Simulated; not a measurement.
# Guessed and relaxed cells of Ge5Pt

The cell of Ge5Pt is invented: random cell by space group and Wyckoff sites (P6/mmm, No. 191). Lengths were set from tabulated atomic sizes, so they are only a guess.

POSCAR.start

```
Ge Pt
1.0
     6.68958    0.00000    0.00000
    -3.34479    5.79334    0.00000
     0.00000    0.00000    6.12383
Ge Pt
5 1
Direct
  0.33333 0.66667 0.25545
  0.33333 0.66667 0.74455
  0.66667 0.33333 0.74455
  0.66667 0.33333 0.25545
  0.00000 0.00000 0.00000
  0.00000 0.00000 0.50000
```

Computed with DFT PBE, scalar-relativistic, plane waves, PAW. Cutoff 420 eV, Gaussian smearing, Γ-centred meshes. Cell and atoms relax first on a coarse mesh and then on a finer one. In between, the cell is made exact in the group found at 0.06 Å. In metals the finer mesh still leaves noise of several meV/atom or more. The steps can't lower the symmetry of their start. No spin polarisation.

POSCAR.end

```
Ge Pt
1.0
     4.69030    0.00000    0.00000
    -2.34515    4.06192    0.00000
     0.00000    0.00000    5.82017
Ge Pt
5 1
Direct
  0.33333 0.66667 0.26706
  0.33333 0.66667 0.73294
  0.66667 0.33333 0.73294
  0.66667 0.33333 0.26706
  0.00000 0.00000 0.00000
  0.00000 0.00000 0.50000
```

The symmetry stays P6/mmm (No. 191). The volume per atom shrinks by 53.3 %, from 39.6 to 18.5 Å³. The shortest distance goes from 3.00 Å (Ge–Ge) to 2.71 Å (Ge–Ge). The ratio c/a of the conventional cell changes by a factor of 1.36. The energy falls by about 1.3 eV/atom (the start's value is from the coarse mesh).

```
Volume per atom                            : 18.48 Å³
Density                                    : 8.36 g/cm³
Formation energy                           : +0.27 eV/atom
Gap on the 12×12×6 mesh of the 6-atom cell : 0 eV (a metal)
```

Energies over the elements count from the elements' standard structures at the same level, with no fitted energy shifts. It can't be a ground state, since the elements alone are lower.

The last run used Gaussian smearing of 0.10 eV. Spin–orbit coupling, which can matter for Pt, is left out. Symmetry constrained the relaxation, so the result can be a saddle point. In all, the 4 runs took 3 min on 1 thread of Intel(R) Xeon(R) 6975P-C (Granite Rapids) (shared host). Another cell of Ge5Pt relaxed alike, in P-6m2, lies 125 meV/atom lower, so this cell isn't the stable form at this level.
